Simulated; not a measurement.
# YbN: computed DOS

Space group Fm-3m (No. 225). a = 4.801 Å, b = 4.801 Å, c = 4.801 Å, α = 90.00°, β = 90.00°, γ = 90.00°
```tsv
atom	site	symmetry	x	y	z
Yb	4a	m-3m	0.0000	0.0000	0.0000
N	4b	m-3m	0.5000	0.0000	0.0000
```

The runs use the primitive cell with vectors (0.000, 2.400, 2.400), (2.400, 0.000, 2.400), (2.400, 2.400, 0.000) Å, to which the k mesh refers.

The structure comes from a relaxation in the same program, started in the rocksalt type, and has space group Fm-3m. Whether it is a known phase or the ground state wasn't checked.

Where the f shell is localised, expect the real compound to differ from this run without U.

Spin–orbit coupling is left out, though it moves levels of the heavy atoms by tenths of an eV or more.

These are results of DFT, PBE, all-electron LAPW, scalar-relativistic, not measurements.

Sampling and basis: a Γ-centred 14×14×14 k mesh, Fermi–Dirac smearing of 0.08 eV, basis error target 0.25 meV/atom, no spin polarisation.

Q: Which of the resolved shells contributes most within 0.3 eV of the Fermi level?

A: Yb 4f, with 74 % of all states there; N 2p follows with 18 %.

Q: Where is the centre of the filled Yb 4f states between -14 eV and the top of the filled states?

A: -0.56 eV from the Fermi level.

Q: Tabulate the density of states.

A: States per eV and cell, averaged over 0.4 eV, from -4.6 to 3.6 eV, with energies (bin centres) from the Fermi level; empty bins are left out. The partial columns, the largest 4 alone, are projections on Löwdin-orthogonalised atomic shells (those that the program's projection atoms carry: the occupied ones and, for some elements, an empty d or f shell; other empty shells have no column), summed over atoms of an element. Weights on diffuse s and p shells depend on that basis and aren't pure angular character.
```csv
E (eV),total,Yb 4f,N 2p,Yb 5d,Yb 6s
-4.5,0.05,0.00,0.02,0.02,0.00
-4.1,0.35,0.00,0.17,0.13,0.02
-3.7,0.87,0.02,0.47,0.28,0.06
-3.3,1.25,0.05,0.72,0.33,0.09
-2.9,1.20,0.07,0.74,0.23,0.10
-2.5,0.74,0.07,0.48,0.12,0.05
-2.1,3.26,0.24,2.21,0.72,0.02
-1.7,6.12,1.20,3.79,0.95,0.01
-1.3,1.17,0.55,0.55,0.06,0.00
-0.5,28.84,28.26,0.24,0.28,0.01
-0.1,4.60,3.54,0.70,0.30,0.01
0.3,1.37,0.75,0.49,0.10,0.00
0.7,0.20,0.08,0.10,0.01,0.00
1.1,0.03,0.00,0.00,0.02,0.00
1.5,0.10,0.01,0.02,0.08,0.00
1.9,0.17,0.01,0.03,0.13,0.00
2.3,0.24,0.01,0.04,0.19,0.00
2.7,0.32,0.01,0.05,0.24,0.00
3.1,0.39,0.01,0.07,0.30,0.00
3.5,0.48,0.01,0.08,0.37,0.01
```

Timing: the run behind this (2 atoms in its input) took 56 s of wall time on one thread of Arm Neoverse V2, with a peak memory of 0.62 GiB. Command: `dft run input.yaml --threads 1 --pin off --max-ram 2048MiB --backend cpu --events-out ev --progress --plain --runs-dir out`. The host was shared with other jobs. The program was a development build.
